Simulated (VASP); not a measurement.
Crystal: SiO2.

```
Si O
1.0
     4.91300    0.00000    0.00000
    -2.45650    4.25478    0.00000
     0.00000    0.00000    5.40500
Si O
3 6
Direct
  0.46970 0.00000 0.33333
  0.00000 0.46970 0.66667
  0.53030 0.53030 0.00000
  0.41350 0.26690 0.21423
  0.73310 0.14660 0.54757
  0.85340 0.58650 0.88090
  0.26690 0.41350 0.78577
  0.14660 0.73310 0.45243
  0.58650 0.85340 0.11910
```

The cell comes from a database or a generator and needn't be the stable form of this composition.

```yaml
Program: VASP 6.6.1
Task: relaxation of cell and atoms
Functional: PBE
Dispersion: D3(BJ)
Potentials_or_basis: VASP PAW PBE potentials, release 64 (Si, O)
Cutoff: 600 eV
k_mesh: 5 × 5 × 4
Occupations: gaussian, width 0.05 eV
Spin: no spin polarisation
```

At the start: pressure 5.4 GPa; volume 12.55 Å³/atom.

Problem. Where does the relaxation end?

Solution. Over 26 steps the energy falls by 6.9 meV/atom and the volume is 12.58 Å³/atom (+0.2 %); space group P3_121 (No. 152, to 0.05 Å).

The path:
```csv
step,energy change (eV),largest force (eV/Å),pressure (GPa),volume (Å³)
1,0.0000,0.4188,5.36,112.98
2,0.0688,0.5842,-7.10,119.99
3,-0.0545,0.1261,-0.01,115.70
4,-0.0545,0.1211,0.08,115.65
5,-0.0515,0.2688,-0.43,115.83
6,-0.0555,0.0464,-0.08,115.71
7,-0.0559,0.0369,-0.14,115.64
8,-0.0569,0.0265,-0.31,115.45
9,-0.0569,0.0782,-0.66,115.06
10,-0.0573,0.0486,-0.48,115.25
11,-0.0575,0.0461,-0.42,115.18
12,-0.0580,0.0484,-0.23,114.95
13,-0.0584,0.0644,0.14,114.49
14,-0.0586,0.0547,0.16,114.43
15,-0.0592,0.0594,0.23,114.25
16,-0.0595,0.1394,0.36,113.89
17,-0.0596,0.1149,0.32,114.00
18,-0.0597,0.1110,0.31,113.98
19,-0.0602,0.0985,0.28,113.91
20,-0.0609,0.0745,0.23,113.79
21,-0.0620,0.0471,0.11,113.53
22,-0.0617,0.0773,-0.17,113.03
23,-0.0622,0.0241,-0.01,113.32
24,-0.0622,0.0257,-0.02,113.29
25,-0.0623,0.0228,-0.02,113.27
26,-0.0624,0.0175,0.00,113.22
```

Final structure:
```
Si O
1.0
     4.90664    0.00000    0.00000
    -2.45332    4.24927    0.00000
     0.00000    0.00000    5.43054
Si O
3 6
Direct
  0.46521 0.00000 0.33333
  0.00000 0.46521 0.66667
  0.53479 0.53479 0.00000
  0.40989 0.27465 0.22007
  0.72535 0.13524 0.55340
  0.86476 0.59011 0.88674
  0.27465 0.40989 0.77993
  0.13524 0.72535 0.44660
  0.59011 0.86476 0.11326
```

Run time: the PBE+D3(BJ) cell relaxation behind this (9 atoms in its input) took 5.2 min (wall time) on one MPI rank of Intel Xeon 6975P-C (Granite Rapids). Command: `mpirun -np 1 vasp_std > vasp.out`. The host was shared, so the time is rough.
